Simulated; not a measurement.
Input

```yaml
crystal:
  lattice:
    - [4.5053375412, 0.0, 0.0]
    - [-2.2526687706, 3.9017367633, 0.0]
    - [0.0, 0.0, 2.5087128563]
  atoms:
    - { symbol: W, position: [0.0, 1.0, 0.0] }
    - { symbol: W, position: [0.3333333333, 0.6666666667, 0.5] }
    - { symbol: W, position: [0.6666666667, 0.3333333333, 0.5] }
hamiltonian:
  xc: revpbe
  pseudopotentials:
    kind: paw
    paw:
      W: "pseudopotentials/W.paw"
basis:
  ecutwfc: 420
  fft_grid_basis: typed
kpoints:
  mp_grid: { grid: [9, 9, 13], shift: [0, 0, 0] }
magnetization:
  spin_polarized: false
scf:
  occupations: { method: fermi_dirac, width: 0.1 }
  lower_state_search: "off"
output:
  stress: true
```

Output

```
Engine: dft, aarch64-unknown-linux-gnu
Pseudopotentials: kind: paw
Pseudopotential: W, paw, valence charge 14, recommended cutoff 420 eV (normal) 
Functional definition: revPBE
  parameter kappa = 1.245
  parameter beta = 0.06672455060314922
  exchange = pbe_x(kappa = kappa, mu = beta*pi^2/3)
  correlation = pbe_c(beta = beta)
Crystal: 3 atoms, lattice volume = 44.100 Å³
Basis set: ecut = 420 eV, 867 PW (Γ)
Bands: 26, of which v1, the nominal top of the filled ones, is band 21 counted from 1 (20 counted from 0)
Symmetry: 24 space group operations
Space group: P6/mmm (ITA 191), of the structure as read, at distance tolerance 3.5e-5 Å
k-points: 84 of 1053
Non-local potential: W, projectors of the file, l = 0: 3, l = 1: 2, l = 2: 2, l = 3: 1
PAW form: soft (Blöchl's): semilocal exchange-correlation on the pseudo side does not see the compensation charge
PAW frozen core: W, regenerated for the run's functional, and the local potential with it (the file was generated under x = pbe(κ = 0.804, μ = 0.2195149727645171), c = pbe(β = 0.06672455060314922))
PAW one-centre angular grid: W, 590 points (default); XC on 64 Gauss nodes
Initial density: superposition of atomic densities (neutral atoms: chi_scale 0, normalization atom), corrected by the library's trained network
Initial wavefunctions: pseudopotential atomic-orbital guess
Functional: x = revpbe(κ = 1.245, μ = 0.2195149727645171), c = pbe(β = 0.06672455060314922)
SCF iter   1: F=—  HF=-31179.333277 eV  |F-HF|=—  |Δ(HF+E_count)|=         —  Δρ=8.91e-3  dr2=2.39e-2  ethr=1.77e-3  ⟨swp⟩=5.0  Hψ=9290  notcnv=0
SCF iter   2: F=—  HF=-31179.331843 eV  |F-HF|=—  |Δ(HF+E_count)|=   1.43e-3  Δρ=5.55e-3  dr2=1.16e-2  ethr=5.68e-5  ⟨swp⟩=1.1  Hψ=2869  notcnv=0
SCF iter   3: F=—  HF=-31179.330454 eV  |F-HF|=—  |Δ(HF+E_count)|=   1.39e-3  Δρ=4.12e-4  dr2=2.84e-5  ethr=2.77e-5  ⟨swp⟩=2.2  Hψ=2670  notcnv=0
SCF iter   4: F=—  HF=-31179.330452 eV  |F-HF|=—  |Δ(HF+E_count)|=   1.67e-6  Δρ=1.02e-4  dr2=3.81e-6  ethr=6.75e-8  ⟨swp⟩=2.1  Hψ=3812  notcnv=0
iter 5 did not close the SCF: its close was put off for the readings that it lacked (scf_convergence_deferred on its scf_iter line)
SCF iter   5: F=-31179.330452 eV  HF=-31179.330453 eV  |F-HF|=4.14e-8  |Δ(HF+E_count)|=   1.71e-7  Δρ=1.40e-5  dr2=6.97e-8  ethr=9.08e-9  ⟨swp⟩=2.2  Hψ=3145  notcnv=0
SCF iter   6: F=-31179.330453 eV  HF=-31179.330453 eV  |F-HF|=3.19e-9  |Δ(HF+E_count)|=   6.17e-9  Δρ=3.89e-6  dr2=5.31e-9  ethr=1.66e-10  ⟨swp⟩=2.3  Hψ=7558  notcnv=0
SCF 1 converged in 6 iterations: F = -31179.330453 eV  dr2 = 5.31e-9
SCF converged after 6 iterations
Free energy (F): -31179.330453 eV
Harris-Foulkes:  -31179.330453 eV  (|F-HF|=3.19e-9)
Internal energy: -31179.225794 eV  (E = F + TS)
E sigma→0 (E₀):  -31179.278123 eV
Entropy (-TS):   -0.104659 eV (-34.886 meV/atom)
Fermi energy:    24.479193 eV
--- Per-component energies (eV) ---
  E_band       = -158.049799
  E_kinetic    = 1367.025318
  E_local      = -1664.251502  (includes V_loc(G=0)·N_el)
  E_nonlocal   = 3.911253
  E_hartree    = 616.590791
  E_xc         = -806.262002
  E_vxc        = -722.559403  (∫ρ·V_xc dr)
  E_paw        = -25716.072086  (= ΣΔE_a)
  E_vpaw       = -375.356509  (= ΣTr[D̂ρ^β])
  E_aug_tail   = -0.000182  (compensation charges beyond the density's cutoff)
  E_ewald      = -4980.129875
  E_core_change = -0.037509  (= ΣΔE_core)
  E_smearing   = -0.104659  (= −TS)
  E_closure    = 0.000000  (closes the sum)
  Σ components = -31179.330453   (vs F -31179.330453, Δ=0.00e0)
--- Stress (GPa, compression-positive) ---
       43.378972      -0.000000       0.000000
       -0.000000      43.378972       0.000000
        0.000000       0.000000      47.659599
  P = ⅓ Tr σ = 44.8058 GPa (448.058 kbar)
```

The revPBE equation of state behind this (3 atoms in its input) took 2.6 s of wall time on 2 threads of Arm Neoverse V1. The host was shared with other jobs. The program was a development build.
